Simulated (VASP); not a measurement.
# MgO2 (I4/mcm) in VASP: Born charges and dielectric tensor with PBE

Aim: the Born charges and dielectric tensor of MgO2 with PBE.

All numbers are computed with VASP 6.6.1; they aren't measurements. Logs are shortened: lines on timing, memory, paths and dates and some standing lists are left out, and cuts for length are marked.

### Step 1. The structure

It takes space group I4/mcm (No. 140, tetragonal). The conventional cell has a = 3.999 Å, b = 3.999 Å, c = 4.722 Å, α = 90.00°, β = 90.00°, γ = 90.00°. Mg (site symmetry 422) is surrounded by 8 O at 1.97 Å. O (site symmetry m2m) is surrounded by 1 O at 1.41 Å.

The cell was built by a generator and needn't be a form met in nature.

### Step 2. Born charges and dielectric tensor, PBE

Input file INCAR:

```
SYSTEM = MgO2
PREC = Accurate
ENCUT = 520
EDIFF = 1E-8
ISMEAR = 0
SIGMA = 0.02
LREAL = .False.
LASPH = .True.
NELM = 80
ALGO = Fast
ISIF = 2
LWAVE = .False.
LCHARG = .False.
GGA = PE
LEPSILON = .True.
IBRION = 8
NSW = 1
```

Input file KPOINTS:

```
Automatic mesh
0
Gamma
  2 2 2
  0 0 0
```

Input file POSCAR:

```
MgO2                                    
1.0
   -1.9993631534      1.9993631534      2.3610219367
    1.9993631534     -1.9993631534      2.3610219367
    1.9993631534      1.9993631534     -2.3610219367
  Mg              O             
     2     4
Direct
     0.2500000000000000    0.2500000000000000    0.0000000000000000
     0.7500000000000000    0.7500000000000000    0.0000000000000000
     0.1244957495553933    0.6244957495553933    0.7489914991107938
     0.6244957495553933    0.8755042504446067    0.5000000000000000
     0.8755042504446067    0.3755042504446067    0.2510085008891991
     0.3755042504446067    0.1244957495553933    0.5000000000000000
```

Potentials or basis: VASP PAW PBE potentials, release 64 (Mg, O).

Run with:

```
$ cat potpaw_PBE.64/Mg/POTCAR potpaw_PBE.64/O/POTCAR > POTCAR
$ mpirun -np 8 vasp_std > vasp.out
```

OUTCAR:

```text
SYSTEM = MgO2
   PREC = Accurate
   ENCUT = 520
   EDIFF = 1E-8
   ISMEAR = 0
   LREAL = .False.
   LASPH = .True.
   NELM = 80
   ISIF = 2
   GGA = PE
   LEPSILON = .True.
   IBRION = 8
   NSW = 1

 ion  position               nearest neighbor table
   1  0.250  0.250  0.000-   5 1.97   3 1.97   4 1.97   6 1.97   6 1.97   4 1.97   3 1.97   5 1.97
                             2 2.36   2 2.36   4 2.81   4 2.81   6 2.81   6 2.81   3 2.81   5 2.81
   2  0.750  0.750  0.000-   5 1.97   3 1.97   4 1.97   6 1.97   4 1.97   6 1.97   3 1.97   5 1.97
                             1 2.36   1 2.36   4 2.81   6 2.81   4 2.81   6 2.81   3 2.81   5 2.81
   3  0.124  0.624  0.749-   5 1.41   2 1.97   1 1.97   1 1.97   2 1.97   2 2.81   1 2.81   1 2.81
                             2 2.81
   4  0.624  0.876  0.500-   6 1.41   2 1.97   1 1.97   2 1.97   1 1.97   1 2.81   2 2.81   1 2.81
                             2 2.81
   5  0.876  0.376  0.251-   3 1.41   2 1.97   1 1.97   2 1.97   1 1.97   1 2.81   2 2.81   2 2.81
                             1 2.81
   6  0.376  0.124  0.500-   4 1.41   1 1.97   2 1.97   1 1.97   2 1.97   2 2.81   2 2.81   1 2.81
                             1 2.81

  LATTYP: Found a body centered tetragonal cell.
 ALAT       =     3.9987263068
 C/A-ratio  =     1.1808869903

  Lattice vectors:

 A1 = (  -1.9993631534,   1.9993631534,   2.3610219367)
 A2 = (   1.9993631534,  -1.9993631534,   2.3610219367)
 A3 = (   1.9993631534,   1.9993631534,  -2.3610219367)

Analysis of symmetry for initial positions (statically):
=====================================================================
 Subroutine PRICEL returns:
 Original cell was already a primitive cell.

 Routine SETGRP: Setting up the symmetry group for a
 body centered tetragonal supercell.

 Subroutine GETGRP returns: Found 16 space group operations
 (whereof  8 operations were pure point group operations)
 out of a pool of 16 trial point group operations.

The static configuration has the point symmetry C_4h.
 The point group associated with its full space group is D_4h.

Analysis of symmetry for dynamics (positions and initial velocities):
=====================================================================
 Subroutine PRICEL returns:
 Original cell was already a primitive cell.

 Routine SETGRP: Setting up the symmetry group for a
 body centered tetragonal supercell.

 Subroutine GETGRP returns: Found 16 space group operations
 (whereof  8 operations were pure point group operations)
 out of a pool of 16 trial point group operations.

The dynamic configuration has the point symmetry C_4h.
 The point group associated with its full space group is D_4h.

 Subroutine INISYM returns: Found 16 space group operations
[... 351 lines left out ...]
  y     0.00000     0.00000     0.00000     0.00000     0.00000     0.00000
  z     0.00000     0.00000     0.00000     0.00000     0.00000     0.00000

 PIEZOELECTRIC TENSOR (including local field effects)  for field in x, y, z        (C/m^2)
          XX          YY          ZZ          XY          YZ          ZX
  --------------------------------------------------------------------------------
  x     0.00000     0.00000     0.00000     0.00000     0.00000     0.00000
  y     0.00000     0.00000     0.00000     0.00000     0.00000     0.00000
  z     0.00000     0.00000     0.00000     0.00000     0.00000     0.00000

 BORN EFFECTIVE CHARGES (including local field effects) (in |e|, cummulative output)
 ---------------------------------------------------------------------------------
 ion    1
    1     2.14918     0.00000     0.00000
    2     0.00000     2.14918     0.00000
    3     0.00000     0.00000     2.03494
 ion    2
    1     2.14918     0.00000     0.00000
    2     0.00000     2.14918     0.00000
    3     0.00000     0.00000     2.03494
 ion    3
    1    -1.07459     0.14413    -0.00000
    2     0.14413    -1.07459     0.00000
    3     0.00000     0.00000    -1.01747
 ion    4
    1    -1.07459    -0.14413    -0.00000
    2    -0.14413    -1.07459     0.00000
    3     0.00000     0.00000    -1.01747
 ion    5
    1    -1.07459     0.14413     0.00000
    2     0.14413    -1.07459     0.00000
    3     0.00000     0.00000    -1.01747
 ion    6
    1    -1.07459    -0.14413     0.00000
    2    -0.14413    -1.07459    -0.00000
    3     0.00000     0.00000    -1.01747

 INTERNAL STRAIN TENSOR FOR ION    6 for displacements in x,y,z  (eV/Angst):
          X           Y           Z          XY          YZ          ZX
  --------------------------------------------------------------------------------
  x   -11.70124    -3.80614     5.83721    13.92343     0.00000     0.00000
  y     3.80614    11.70124    -5.83721   -13.92353     0.00000     0.00000
  z     0.00000     0.00000     0.00000     0.00000    -0.61735     0.61741

 SECOND DERIVATIVES (NOT SYMMETRIZED)
 ------------------------------------
               1X          1Y          1Z          2X          2Y          2Z          3X          3Y          3Z          4X          4Y          4Z          5X          5Y          5Z          6X          6Y          6Z
  1X   -18.893682    0.000000    0.000000    1.599518    0.000000    0.000000    4.323541   -2.076345    3.899875    4.323541    2.076345    3.899875    4.323541   -2.076345   -3.899875    4.323541    2.076345   -3.899875
  1Y     0.000000  -18.893682    0.000000    0.000000    1.599518    0.000000   -2.076345    4.323541   -3.899875    2.076345    4.323541    3.899875   -2.076345    4.323541    3.899875    2.076345    4.323541   -3.899875
  1Z     0.000000    0.000000  -29.126138    0.000000   -0.000000   11.252272    3.515545   -3.515545    4.468467    3.515545    3.515545    4.468467   -3.515545    3.515545    4.468467   -3.515545   -3.515545    4.468467
  2X     1.599518    0.000000    0.000000  -18.893682    0.000000    0.000000    4.323541   -2.076345   -3.899875    4.323541    2.076345   -3.899875    4.323541   -2.076345    3.899875    4.323541    2.076345    3.899875
  2Y     0.000000    1.599518    0.000000    0.000000  -18.893682    0.000000   -2.076345    4.323541    3.899875    2.076345    4.323541   -3.899875   -2.076345    4.323541   -3.899875    2.076345    4.323541    3.899875
  2Z     0.000000   -0.000000   11.252272    0.000000    0.000000  -29.126138   -3.515545    3.515545    4.468467   -3.515545   -3.515545    4.468467    3.515545   -3.515545    4.468467    3.515545    3.515545    4.468467
  3X     4.333796   -2.104444    3.516550    4.333796   -2.104444   -3.516550  -35.866961  -10.039493    0.000000    5.057460    2.388088    0.000000   16.935957   14.227181    0.000000    5.205952   -2.366888    0.000000
  3Y    -2.104444    4.333796   -3.516550   -2.104444    4.333796    3.516550  -10.039493  -35.866961    0.000000   -2.366888    5.205952    0.000000   14.227181   16.935957    0.000000    2.388088    5.057460    0.000000
  3Z     3.898333   -3.898333    4.478052   -3.898333    3.898333    4.478052    0.000000    0.000000  -17.496897    0.000000    0.000000    1.597642    0.000000    0.000000    5.345508    0.000000   -0.000000    1.597642
  4X     4.333796    2.104444    3.516550    4.333796    2.104444   -3.516550    5.057460   -2.388088    0.000000  -35.866961   10.039493    0.000000    5.205952    2.366888    0.000000   16.935957  -14.227181    0.000000
  4Y     2.104444    4.333796    3.516550    2.104444    4.333796   -3.516550    2.366888    5.205952    0.000000   10.039493  -35.866961    0.000000   -2.388088    5.057460    0.000000  -14.227181   16.935957    0.000000
  4Z     3.898333    3.898333    4.478052   -3.898333   -3.898333    4.478052    0.000000    0.000000    1.597642    0.000000   -0.000000  -17.496897    0.000000    0.000000    1.597642    0.000000    0.000000    5.345508
  5X     4.333796   -2.104444   -3.516550    4.333796   -2.104444    3.516550   16.935957   14.227181    0.000000    5.205952   -2.366888    0.000000  -35.866961  -10.039493    0.000000    5.057460    2.388088    0.000000
  5Y    -2.104444    4.333796    3.516550   -2.104444    4.333796   -3.516550   14.227181   16.935957    0.000000    2.388088    5.057460    0.000000  -10.039493  -35.866961    0.000000   -2.366888    5.205952    0.000000
  5Z    -3.898333    3.898333    4.478052    3.898333   -3.898333    4.478052    0.000000    0.000000    5.345508    0.000000   -0.000000    1.597642    0.000000    0.000000  -17.496897    0.000000    0.000000    1.597642
  6X     4.333796    2.104444   -3.516550    4.333796    2.104444    3.516550    5.205952    2.366888    0.000000   16.935957  -14.227181    0.000000    5.057460   -2.388088    0.000000  -35.866961   10.039493    0.000000
  6Y     2.104444    4.333796   -3.516550    2.104444    4.333796    3.516550   -2.388088    5.057460    0.000000  -14.227181   16.935957    0.000000    2.366888    5.205952    0.000000   10.039493  -35.866961    0.000000
  6Z    -3.898333   -3.898333    4.478052    3.898333    3.898333    4.478052    0.000000    0.000000    1.597642    0.000000    0.000000    5.345508    0.000000    0.000000    1.597642    0.000000   -0.000000  -17.496897

 Eigenvectors and eigenvalues of the dynamical matrix
 ----------------------------------------------------

   1 f  =   35.385579 THz   222.334150 2PiTHz 1180.335865 cm-1   146.342930 meV
             X         Y         Z           dx          dy          dz
      0.000000  0.000000  1.180511    -0.000000   -0.000000   -0.000000
      0.000000  0.000000  3.541533     0.000000    0.000000    0.000000
      2.497188  0.497824 -0.000000    -0.353553   -0.353553    0.000000
      1.501539  0.497824  2.361022    -0.353553    0.353553   -0.000000
     -0.497824  1.501539  2.361022     0.353553    0.353553    0.000000
      0.497824  1.501539  0.000000     0.353553   -0.353553   -0.000000
[... 145 lines left out ...]
  18 f/i=    0.010328 THz     0.064896 2PiTHz    0.344520 cm-1     0.042715 meV
             X         Y         Z           dx          dy          dz
      0.000000  0.000000  1.180511     0.431569    0.172811    0.000000
      0.000000  0.000000  3.541533     0.431569    0.172811    0.000000
      2.497188  0.497824 -0.000000     0.349764    0.140076    0.000000
      1.501539  0.497824  2.361022     0.349744    0.140026    0.000000
     -0.497824  1.501539  2.361022     0.349764    0.140076    0.000000
      0.497824  1.501539  0.000000     0.349744    0.140026    0.000000

--------------------------------------------------------------------------------------------------------

 MACROSCOPIC STATIC DIELECTRIC TENSOR IONIC CONTRIBUTION
 ------------------------------------------------------
           2.657704    -0.000000    -0.000000
          -0.000000     2.657704    -0.000000
          -0.000000    -0.000000     2.219356
 ------------------------------------------------------

 ELASTIC MODULI CONTR FROM IONIC RELAXATION (kBar)
 Direction    XX          YY          ZZ          XY          YZ          ZX
 --------------------------------------------------------------------------------
 XX        -442.4736   -123.2063    212.9304     -0.0000     -0.0000      0.0000
 YY        -123.2063   -442.4736    212.9304      0.0000      0.0000      0.0000
 ZZ         212.9304    212.9304   -160.3004      0.0000     -0.0000     -0.0000
 XY          -0.0000      0.0000      0.0000   -802.9372     -0.0000     -0.0000
 YZ          -0.0000      0.0000     -0.0000     -0.0000     -6.3925      0.0000
 ZX           0.0000      0.0000     -0.0000     -0.0000      0.0000     -6.3935
 --------------------------------------------------------------------------------

 PIEZOELECTRIC TENSOR IONIC CONTR  for field in x, y, z        (C/m^2)
          XX          YY          ZZ          XY          YZ          ZX
  --------------------------------------------------------------------------------
  x     0.00000    -0.00000     0.00000    -0.00000    -0.00000     0.00000
  y     0.00000     0.00000    -0.00000     0.00000     0.00000     0.00000
  z     0.00000    -0.00000    -0.00000    -0.00000     0.00000    -0.00000
```

Wall time 64 s (8 MPI ranks of Intel Xeon Platinum 8488C (Sapphire Rapids), shared host); peak memory 0.11 GiB.

What came out:

* Band gap on the k mesh: 3.85 eV, indirect (least direct gap 4.94 eV)
* Electronic dielectric tensor (diagonal): 3.94, 3.94, 2.84
* Born charges (mean of the diagonal): Mg +2.11; O -1.06 e
* Highest phonon frequency at Γ, LO-TO splitting left out: 1180 cm⁻¹

Phonon frequencies in cm⁻¹ (negative: imaginary):
```csv
q point,frequencies
"(0.000, 0.000, 0.000)",0 0 0 370 370 484 511 534 534 593 693 693 743 743 751 790 1107 1180
```

Electronic dielectric tensor:
```
3.94 0.00 0.00
0.00 3.94 0.00
0.00 0.00 2.84
```

Born effective charge tensors (e):
atom 1, Mg
```
2.15 0.00 0.00
0.00 2.15 0.00
0.00 0.00 2.03
```
atom 2, Mg
```
2.15 0.00 0.00
0.00 2.15 0.00
0.00 0.00 2.03
```
atom 3, O
```
-1.07  0.14  0.00
 0.14 -1.07  0.00
 0.00  0.00 -1.02
```
atom 4, O
```
-1.07 -0.14  0.00
-0.14 -1.07  0.00
 0.00  0.00 -1.02
```
atom 5, O
```
-1.07  0.14  0.00
 0.14 -1.07  0.00
 0.00  0.00 -1.02
```
atom 6, O
```
-1.07 -0.14  0.00
-0.14 -1.07  0.00
 0.00  0.00 -1.02
```

Caveat: the k mesh is coarse (spacing up to 1.11 Å⁻¹), so the values aren't converged. A k mesh can miss the band edges.
